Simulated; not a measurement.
Method: DFT, PBE, all-electron PAW with datasets made for the crystal, scalar-relativistic.

Fixed geometries (conventional cell, sites, source; prototypes and MP cells may be hypothetical) and settings:

ZnS: P6_3mc, a = 3.85 Å, b = 3.85 Å, c = 6.31 Å, α = 90.00°, β = 90.00°, γ = 120.00°; Zn 2b (0.333 0.667 0.001), S 2b (0.333 0.667 0.375); wurtzite type, relaxed by us; 12×12×7 k mesh, smearing 0.03 eV, no spin
BeS: P6_3mc, a = 3.44 Å, b = 3.44 Å, c = 5.67 Å, α = 90.00°, β = 90.00°, γ = 120.00°; Be 2b (0.333 0.667 0.001), S 2b (0.333 0.667 0.375); wurtzite type, relaxed by us; 13×13×7 k mesh, smearing 0.08 eV, no spin
MgS: P6_3mc, a = 4.05 Å, b = 4.05 Å, c = 6.49 Å, α = 90.00°, β = 90.00°, γ = 120.00°; Mg 2b (0.333 0.667 0.998), S 2b (0.333 0.667 0.378); wurtzite type, relaxed by us; 12×12×7 k mesh, smearing 0.05 eV, no spin
GeS: P6_3mc, a = 4.62 Å, b = 4.62 Å, c = 5.58 Å, α = 90.00°, β = 90.00°, γ = 120.00°; Ge 2b (0.333 0.667 0.967), S 2b (0.333 0.667 0.409); wurtzite type, relaxed by us; 10×10×6 k mesh, smearing 0.03 eV, no spin

Small gradients in metals are mesh-sensitive.

The table gives Vzz at S.

```tsv
compound	Vzz	site symmetry
ZnS (P6_3mc)	0.26×10²¹ V/m²	3m.
BeS (P6_3mc)	0.43×10²¹ V/m²	3m.
MgS (P6_3mc)	?	3m.
GeS (P6_3mc)	?	3m.
```

Problem. What belongs in the row "GeS (P6_3mc)", column "Vzz"?

Solution. 1.19×10²¹ V/m².

Problem. Give the missing entry: row "MgS (P6_3mc)", column "Vzz".

Solution. -0.17×10²¹ V/m².

Timing: 4 timed runs behind this (inputs of 4 atoms) needed 19 to 67 s of wall time each, on one thread of Arm Neoverse V1 (where recorded). Launch command of the longest: `dft run input.yaml --threads 1 --pin off --max-ram 3072MiB --backend cpu --events-out ev --progress --plain --runs-dir out`. Some hosts were shared with other jobs. The program was a development build.
